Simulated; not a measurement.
# CdO (zincblende type): how the settings move a single-point run

How sensitive is a single-point run of CdO (zincblende type) to its settings? A reference run comes first, then one run with altered input.

Program: an electronic-structure code. Level of theory: reference: DFT, PBE, all-electron LAPW, scalar-relativistic. These are calculated values, not measurements.

### Step 1. The system as given

Symmetry: Imm2, No. 44, orthorhombic system. Conventional cell: a = 3.630 Å, b = 3.630 Å, c = 5.134 Å, α = 90.00°, β = 90.00°, γ = 90.00°. Cd (site symmetry mm2) has 4 O at 2.21 to 2.24 Å as nearest neighbours. Around O (site symmetry mm2) lie 4 Cd at 2.21 to 2.24 Å.

Coordinates:

```
CELL_PARAMETERS angstrom
0.00000 2.56708 2.56708
2.56708 0.00000 2.56708
2.56708 2.56708 0.00000
ATOMIC_POSITIONS crystal
Cd 0.00000 0.00000 0.00000
O 0.25584 0.25584 0.24416
```

### Step 2. Baseline

The input, input.yaml:

```yaml
crystal:
  lattice:
    - [0.0, 2.5670812957, 2.5670812957]
    - [2.5670812957, 0.0, 2.5670812957]
    - [2.5670812957, 2.5670812957, 0.0]
  atoms:
    - { symbol: Cd, position: [0.0, 0.0, 0.0] }
    - { symbol: O, position: [0.2558432119, 0.2558432119, 0.2441567881] }
kpoints:
  mp_grid: { grid: [13, 13, 13] }
scf:
  occupations: { method: fermi_dirac, width: 0.05 }
hamiltonian:
  xc: pbe
  pseudopotentials: { kind: all_electron, lapw: { basis_error: 0.0005 } }
output:
  forces: true
  stress: true
  eigenvalues: true
```

Command:

```console
$ dft run input.yaml --threads 1 --pin off --max-ram 2048MiB --backend cpu --events-out ev --progress --plain --runs-dir out
```

### Step 3. Variant: mp_grid.grid [9, 9, 9], preconditioner none, dispersion d3bj

input.yaml: that of step 2 with these lines changed.

```diff
@@ -9,5 +9,6 @@
 kpoints:
-  mp_grid: { grid: [13, 13, 13] }
+  mp_grid: { grid: [9, 9, 9] }
 scf:
   occupations: { method: fermi_dirac, width: 0.05 }
+  mixing: { preconditioner: none }
 hamiltonian:
@@ -15,2 +16,3 @@
   pseudopotentials: { kind: all_electron, lapw: { basis_error: 0.0005 } }
+  dispersion: d3bj
 output:
```

Before running it: what results should come out? Wanted: for each run, ending; energy change; pressure; gap; force.

The runs gave:

| run | ending | energy change | pressure (GPa) | gap (eV) | force (eV/Å) | cycles | time |
| --- | --- | --- | --- | --- | --- | --- | --- |
| reference | converged | 0 | 0.1 | 0.01 | 0.15 | 8 | 2.8 min |
| 1: mp_grid.grid [9, 9, 9], preconditioner none, dispersion d3bj | converged | -225.3 meV/atom (offset of the dispersion model) | -2.1 | 0.01 | 0.15 | 8 | 62 s |

Residual by cycle in the longest SCF loop of each run; runs are numbered as in the table. The quantity is the density residual dr2, in eV.

| cycle | reference | run 1 |
| --- | --- | --- |
| 1 | 4.54 | 4.54 |
| 2 | 1.78 | 1.78 |
| 3 | 0.121 | 0.12 |
| 4 | 0.0429 | 0.0416 |
| 5 | 0.0134 | 0.013 |
| 6 | 1.8e-4 | 1.6e-4 |
| 7 | 1.9e-6 | 1.7e-6 |
| 8 | 6.9e-9 | 6.3e-9 |

**Reading.** The energy moves by -225.3 meV/atom, nearly all of it the dispersion term itself (-225.3 meV/atom); that offset belongs to the model and is no gain or loss of stability; the pressure goes from 0.1 to -2.1 GPa. Semilocal functionals close small gaps, so the missing gap need not be the real solid's.

Cost: of two timed runs behind this (inputs of 2 atoms), the shorter took 62 s of wall time and the longer 2.8 min, on one thread of Arm Neoverse V1. The hosts were shared, so the times are rough. The program was a development build.
